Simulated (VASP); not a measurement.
# AlP (Imm2) in VASP: a series of runs

The runs below take AlP through band structure, with PBE, HSE06, PBE0.

Everything below comes from runs of VASP 6.6.1. Logs are shortened: lines on timing, memory, paths and dates and some standing lists are left out, and cuts for length are marked.

### 1 Starting point

The structure is orthorhombic, space group Imm2 (No. 44). Conventional cell: a = 3.855 Å, b = 3.918 Å, c = 5.452 Å, α = 90.00°, β = 90.00°, γ = 90.00°. Al (site symmetry mm2) has 4 P at 2.37 to 2.38 Å as nearest neighbours. P (site symmetry mm2) is surrounded by 4 Al at 2.37 to 2.38 Å.

The cell was built by a generator and isn't the measured one.

### 2 Band structure, PBE, non-collinear spin, zero start, spin-orbit coupling

INCAR

```
SYSTEM = AlP
PREC = Accurate
ENCUT = 520
EDIFF = 1E-7
ISMEAR = 0
SIGMA = 0.02
LREAL = .FALSE.
LASPH = .TRUE.
NELM = 100
ALGO = Fast
ISIF = 2
LWAVE = .FALSE.
LCHARG = .FALSE.
MAGMOM = 0 0 0 0 0 0 0 0 0 0 0 0
LORBIT = 11
LSORBIT = .TRUE.
GGA_COMPAT = .FALSE.
GGA = PE
KPAR = 4
```

KPOINTS

```
regular mesh
0
G
  6 5 6
  0 0 0
```

POSCAR

```
AlP                                     
1.0
    3.8548809918      0.0000000000      0.0000000000
    0.0000000000      5.4516249800      0.0000000000
    0.0000000000      0.0000000000      3.9184217350
  Al              P             
     2     2
Direct
     0.0000000000000000    0.0012388013025886    0.0000000000000000
     0.5000000000000000    0.5012388013025885    0.5000000000000000
     0.0000000000000000    0.2487611986974114    0.5000000000000000
     0.5000000000000000    0.7487611986974115    0.0000000000000000
```

KPOINTS_OPT

```
path GXSYGZURTZ,YT,UX,SR
20
line-mode
reciprocal
 0.0000000000  0.0000000000  0.0000000000  G
-0.5000000000  0.0000000000  0.0000000000  X

-0.5000000000  0.0000000000  0.0000000000  X
-0.5000000000  0.0000000000 -0.5000000000  S

-0.5000000000  0.0000000000 -0.5000000000  S
 0.0000000000  0.0000000000 -0.5000000000  Y

 0.0000000000  0.0000000000 -0.5000000000  Y
 0.0000000000  0.0000000000  0.0000000000  G

 0.0000000000  0.0000000000  0.0000000000  G
 0.0000000000 -0.5000000000  0.0000000000  Z

 0.0000000000 -0.5000000000  0.0000000000  Z
-0.5000000000 -0.5000000000  0.0000000000  U

-0.5000000000 -0.5000000000  0.0000000000  U
-0.5000000000 -0.5000000000 -0.5000000000  R

-0.5000000000 -0.5000000000 -0.5000000000  R
 0.0000000000 -0.5000000000 -0.5000000000  T

 0.0000000000 -0.5000000000 -0.5000000000  T
 0.0000000000 -0.5000000000  0.0000000000  Z

 0.0000000000  0.0000000000 -0.5000000000  Y
 0.0000000000 -0.5000000000 -0.5000000000  T

-0.5000000000 -0.5000000000  0.0000000000  U
-0.5000000000  0.0000000000  0.0000000000  X

-0.5000000000  0.0000000000 -0.5000000000  S
-0.5000000000 -0.5000000000 -0.5000000000  R
```

Potentials or basis: VASP PAW PBE potentials, release 64 (Al, P).

On the command line:

```
cat potpaw_PBE.64/Al/POTCAR potpaw_PBE.64/P/POTCAR > POTCAR
mpirun -np 4 vasp_ncl > vasp.out
```

OUTCAR:

```text
SYSTEM = AlP
   PREC = Accurate
   ENCUT = 520
   EDIFF = 1E-7
   ISMEAR = 0
   LREAL = .FALSE.
   LASPH = .TRUE.
   NELM = 100
   ISIF = 2
   LORBIT = 11
   LSORBIT = .TRUE.
   GGA = PE

 ion  position               nearest neighbor table
   1  0.000  0.001  0.000-   4 2.37   4 2.37   3 2.38   3 2.38
   2  0.500  0.501  0.500-   3 2.37   3 2.37   4 2.38   4 2.38
   3  0.000  0.249  0.500-   2 2.37   2 2.37   1 2.38   1 2.38
   4  0.500  0.749  0.000-   1 2.37   1 2.37   2 2.38   2 2.38

  LATTYP: Found a simple orthorhombic cell.
 ALAT       =     3.8548809918
 B/A-ratio  =     1.0164831919
 C/A-ratio  =     1.4142135624

  Lattice vectors:

 A1 = (  -3.8548809918,   0.0000000000,   0.0000000000)
 A2 = (   0.0000000000,   0.0000000000,   3.9184217350)
 A3 = (   0.0000000000,   5.4516249800,   0.0000000000)

Analysis of symmetry for initial positions (statically):
=====================================================================
 Subroutine PRICEL returns following result:

  LATTYP: Found a body centered orthorhombic cell.
 ALAT       =     3.8548809918
 B/A-ratio  =     1.0164831919
 C/A-ratio  =     1.4142135624
[... 12 lines left out ...]
 Subroutine GETGRP returns: Found  4 space group operations
 (whereof  4 operations were pure point group operations)
 out of a pool of  8 trial point group operations.

The static configuration has the point symmetry C_2v.

Analysis of symmetry for dynamics (positions and initial velocities):
=====================================================================
 Subroutine PRICEL returns following result:

  LATTYP: Found a body centered orthorhombic cell.
 ALAT       =     3.8548809918
 B/A-ratio  =     1.0164831919
 C/A-ratio  =     1.4142135624
[... 12 lines left out ...]
 Subroutine GETGRP returns: Found  4 space group operations
 (whereof  4 operations were pure point group operations)
 out of a pool of  8 trial point group operations.

The dynamic configuration has the point symmetry C_2v.

Analysis of structural, dynamic, and magnetic symmetry:
=====================================================================
 Subroutine PRICEL returns following result:

  LATTYP: Found a body centered orthorhombic cell.
 ALAT       =     3.8548809918
 B/A-ratio  =     1.0164831919
 C/A-ratio  =     1.4142135624
[... 12 lines left out ...]
 Subroutine GETGRP returns: Found  4 space group operations
 (whereof  4 operations were pure point group operations)
 out of a pool of  8 trial point group operations.

The overall configuration has the point symmetry C_2v.

 Subroutine INISYM returns: Found  4 space group operations
 (whereof  4 operations are pure point group operations),
 and found     2 'primitive' translations

----------------------------------------------------------------------------------------

                                     Primitive cell

  volume of cell :      41.1735

  direct lattice vectors                    reciprocal lattice vectors
     1.927440496  2.725812490  1.959210868    -0.000000000  0.183431546  0.255204791
    -1.927440496  2.725812490 -1.959210868    -0.259411381  0.183431546  0.000000000
    -1.927440496 -2.725812490  1.959210867    -0.259411381  0.000000000  0.255204791

  length of vectors
     3.870863963  3.870863963  3.870863963     0.314287476  0.317712758  0.363900742

  position of ions in fractional coordinates (direct lattice)
     0.001238801  0.001238801  0.000000000
     0.748761199  0.248761199  0.500000000

  ion indices of the primitive-cell ions
   primitive index   ion index
                 1           1
                 2           3

----------------------------------------------------------------------------------------

 KPOINTS: regular mesh

Automatic generation of k-mesh.
 Grid dimensions read from file:
 generate k-points for:    6    5    6

 Generating k-lattice:

  Cartesian coordinates                     Fractional coordinates (reciprocal lattice)
[... 80 lines left out ...]
     AMIX_MAG =   1.60;   BMIX_MAG =  1.00
  volume/ion in A,a.u.               =      20.59       138.93
  Fermi-wavevector in a.u.,A,eV,Ry     =   0.948197  1.791833 12.232704  0.899078
  Thomas-Fermi vector in A             =   2.076363
   LORBIT       =     11    0 simple, 1 ext, 2 COOP (PROOUT), +10 PAW based schemes
   GGA     = PE    functional components
   LHFCALC =     F    Hartree Fock is set to
   AEXX    =    0.0000 exact exchange contribution
   IVDW    =     0    specifies the selected vdW correction
   LEPSILON=     F    determine dielectric tensor
   LRPA    =     F    only Hartree local field effects (RPA)
 RMM-DIIS sequential band-by-band and
 Gauss-broadening in eV      SIGMA  =   0.02
  energy-cutoff  :      520.00
  volume of cell :       82.35
 maximum number of plane-waves:      4490
 NGX is ok and might be reduce to    30
   NGX = 15   NGY = 21   NGZ = 15

 number of electron      16.0000000 magnetization       0.0000000      0.0000000      0.0000000

 number of electron      16.0000003 magnetization      -0.0000000     -0.0000000      0.0000000

 number of electron      16.0000003 magnetization      -0.0000000     -0.0000000     -0.0000000

 number of electron      16.0000003 magnetization       0.0000000      0.0000000     -0.0000000

 Free energy of the ion-electron system (eV)
  ---------------------------------------------------
  ext. energy  EPLUGINS =         0.00000000
  ---------------------------------------------------
  free energy    TOTEN  =       -20.74225216 eV

  energy without entropy =      -20.74225216  energy(sigma->0) =      -20.74225216

 E-fermi :   4.6381     XC(G=0):  -9.1631

 val. band max:        4.5397851533   @ k =   0.0000   0.0000   0.0000
 cond. band min:       6.0327974776   @ k =   0.0000   0.0000   0.0000
 fundamental gap:      1.4930123243
 Fermi energy:         4.6381494160

 k-point     1 :       0.0000    0.0000    0.0000
  band No.  band energies     occupation
      1      -6.9637      1.00000
      2      -6.9637      1.00000
      3      -4.6428      1.00000
      4      -4.6428      1.00000
      5      -0.7571      1.00000
      6      -0.7571      1.00000
[... 637 lines left out ...]
     23       9.2541      0.00000
     24       9.2542      0.00000

 [... further k-points ...]
[... 5 lines left out ...]
  --------------------------------------------------------------------------------------
  -------------------------------------------------------------------------------------
  Total        1.0279545      0.7222809     -0.0019624      0.0000000      0.0000000      0.0000000
  in kB       20.0002924     14.0529845     -0.0381809      0.0000000      0.0000000      0.0000000
  external PRESSURE =      11.3383653 kB  Pullay stress =       0.0000000 kB

 VOLUME and BASIS-vectors are now :
 -----------------------------------------------------------------------------
  energy-cutoff  :      520.00
  volume of cell :       82.35
      direct lattice vectors                 reciprocal lattice vectors
     3.854880992  0.000000000  0.000000000     0.259411381  0.000000000  0.000000000
     0.000000000  5.451624980  0.000000000     0.000000000  0.183431546  0.000000000
     0.000000000  0.000000000  3.918421735     0.000000000  0.000000000  0.255204791

 POSITION                                       TOTAL-FORCE (eV/Angst)
 -----------------------------------------------------------------------------------
      0.00000      0.00675      0.00000         0.000000     -0.000067     -0.000000
      1.92744      2.73257      1.95921         0.000000     -0.000067      0.000000
      0.00000      1.35615      1.95921         0.000000      0.000067     -0.000000
      1.92744      4.08197      0.00000         0.000000      0.000067     -0.000000
 -----------------------------------------------------------------------------------
    total drift:                                0.000000      0.000091     -0.000000

  FREE ENERGIE OF THE ION-ELECTRON SYSTEM (eV)
  ---------------------------------------------------
  free  energy   TOTEN  =       -20.7422521635 eV

  energy  without entropy=      -20.7422521635  energy(sigma->0) =      -20.74225216

 Spin-Orbit-Coupling matrix elements

 Ion:    1  E_soc:     -0.0001198
 l=   1
     0.0000000    -0.0000198    -0.0000201
    -0.0000198     0.0000000    -0.0000200
    -0.0000201    -0.0000200     0.0000000
 l=   2
     0.0000000     0.0000000     0.0000000     0.0000000     0.0000000
     0.0000000     0.0000000     0.0000000     0.0000000     0.0000000
     0.0000000     0.0000000     0.0000000     0.0000000     0.0000000
     0.0000000     0.0000000     0.0000000     0.0000000     0.0000000
     0.0000000     0.0000000     0.0000000     0.0000000     0.0000000
 l=   3
     0.0000000     0.0000000     0.0000000     0.0000000     0.0000000     0.0000000     0.0000000
     0.0000000     0.0000000     0.0000000     0.0000000     0.0000000     0.0000000     0.0000000
     0.0000000     0.0000000     0.0000000     0.0000000     0.0000000     0.0000000     0.0000000
     0.0000000     0.0000000     0.0000000     0.0000000     0.0000000     0.0000000     0.0000000
[... 49 lines left out ...]
 l=   2
     0.0000000     0.0000000     0.0000000     0.0000000     0.0000000
     0.0000000     0.0000000     0.0000000     0.0000000     0.0000000
     0.0000000     0.0000000     0.0000000     0.0000000     0.0000000
     0.0000000     0.0000000     0.0000000     0.0000000     0.0000000
     0.0000000     0.0000000     0.0000000     0.0000000     0.0000000
 l=   3
     0.0000000     0.0000000     0.0000000     0.0000000     0.0000000     0.0000000     0.0000000
     0.0000000     0.0000000     0.0000000     0.0000000     0.0000000     0.0000000     0.0000000
     0.0000000     0.0000000     0.0000000     0.0000000     0.0000000     0.0000000     0.0000000
     0.0000000     0.0000000     0.0000000     0.0000000     0.0000000     0.0000000     0.0000000
     0.0000000     0.0000000     0.0000000     0.0000000     0.0000000     0.0000000     0.0000000
     0.0000000     0.0000000     0.0000000     0.0000000     0.0000000     0.0000000     0.0000000
     0.0000000     0.0000000     0.0000000     0.0000000     0.0000000     0.0000000     0.0000000

 total charge

# of ion       s       p       d       tot
------------------------------------------
    1        0.395   0.380   0.000   0.775
    2        0.395   0.380   0.000   0.775
    3        1.010   1.590   0.000   2.599
    4        1.010   1.590   0.000   2.599
--------------------------------------------------
tot          2.809   3.940   0.000   6.749

 magnetization (x)

# of ion       s       p       d       tot
------------------------------------------
    1        0.000   0.000   0.000   0.000
    2        0.000   0.000   0.000   0.000
    3       -0.000  -0.000   0.000  -0.000
    4       -0.000  -0.000   0.000  -0.000
--------------------------------------------------
tot         -0.000  -0.000   0.000  -0.000

 magnetization (y)

# of ion       s       p       d       tot
------------------------------------------
    1        0.000   0.000   0.000   0.000
    2       -0.000   0.000   0.000  -0.000
    3        0.000  -0.000   0.000  -0.000
    4        0.000  -0.000   0.000  -0.000
--------------------------------------------------
tot         -0.000  -0.000   0.000  -0.000

 magnetization (z)

# of ion       s       p       d       tot
------------------------------------------
    1        0.000   0.000   0.000   0.000
    2        0.000   0.000   0.000   0.000
    3       -0.000   0.000   0.000   0.000
    4       -0.000   0.000   0.000   0.000
--------------------------------------------------
tot         -0.000   0.000   0.000   0.000
```

Wall time 2.8 min (4 MPI ranks of Intel Xeon 6975P-C (Granite Rapids), shared host); peak memory 0.59 GiB.

What came out:

```
Free energy                                           : -20.7423 eV
Pressure                                              : 1.1 GPa
Net moment                                            : 0.00 μB per cell
Valence electrons inside the program's atomic spheres : Al 0.78; P 2.60
```

Moments on the atoms (μB; x, y, z):
```
Al  0.00 0.00 0.00
Al  0.00 0.00 0.00
P   0.00 0.00 0.00
P   0.00 0.00 0.00
```

(Part 1 of 2 ends here.)
